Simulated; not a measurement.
The elements of this relaxed trial crystal are hidden behind letters.

```
lattice vectors (Å)
  -1.7427    3.1707    3.2650
   1.7427   -3.1707    3.2650
   1.7427    3.1707   -3.2650
fractional positions
X 0.7526 0.2526 0.5000
X 0.2474 0.7474 0.5000
Z 0.0000 0.0000 0.0000
Z 0.3103 0.5000 0.8103
Z 0.6897 0.5000 0.1897
```

Method: DFT PBE, scalar-relativistic, plane waves, PAW, and for the lanthanide a 4f-in-core norm-conserving potential. Settings of the last relaxation (5-atom cell): 660 eV, 12×12×12 k points, Gaussian smearing of 0.10 eV, no spin polarisation.

| Item | Value |
| --- | --- |
| Space group | Immm (No. 71) |
| Conventional cell | a = 3.485 Å, b = 6.341 Å, c = 6.530 Å |
| Volume per atom | 14.43 Å³ |
| Density | 6.71 g/cm³ |
| Formation energy | −0.24 eV/atom |
| Gap on the 12×12×12 mesh of the 5-atom cell | 0 eV (a metal) |

Energies are uncorrected and count from the elements' standard states at the same level.

Problem. X is a lanthanide and Z is an s-block element of period 1. Which elements are they?

Solution. X = Nd, Z = H, so the formula is Nd2H3. Density times volume gives a mean mass of 6.71 × 14.43/1.6605 = 58.3 u per atom, and this set has 58.3 u. Among the elements that the hints allow, noble gases aside, only these give it. Nd has 2 H at 2.38 Å and 6 H at 2.55–2.68 Å; H on a site of symmetry mmm is surrounded by 4 Nd at 2.38 Å and 4 H at 2.63 Å; H on a site of symmetry m2m is surrounded by 1 H at 2.41 Å, 6 Nd at 2.55–2.68 Å and 2 H at 2.63 Å.

A structure relaxed within its symmetry needn't be a true minimum. Another cell of Nd2H3 relaxed alike, in P-4m2, lies 169 meV/atom lower, so this cell isn't the stable form at this level.

The lanthanide is trivalent by construction, without f bands, f moments or other valences. The reference runs of the other elements, and any phases without the lanthanide, used 420 eV, which shifts energies against them by under 10 meV/atom. The lanthanide's reference is the lowest of its hcp, dhcp and fcc cells.

Wall time of the runs with 5 atoms in the input, where recorded: PBE single point, 6.4 s; PBE cell relaxation (3 runs), 1.7 to 3.6 min each. They ran on one thread of Arm Neoverse V1. Launch command: `dft run input.yaml --threads 1 --pin off --max-ram 2560MiB --backend cpu --events-out ev --progress --plain --runs-dir out`. This isn't a like-for-like benchmark. The hosts were shared, so the times are rough. The program was a development build.
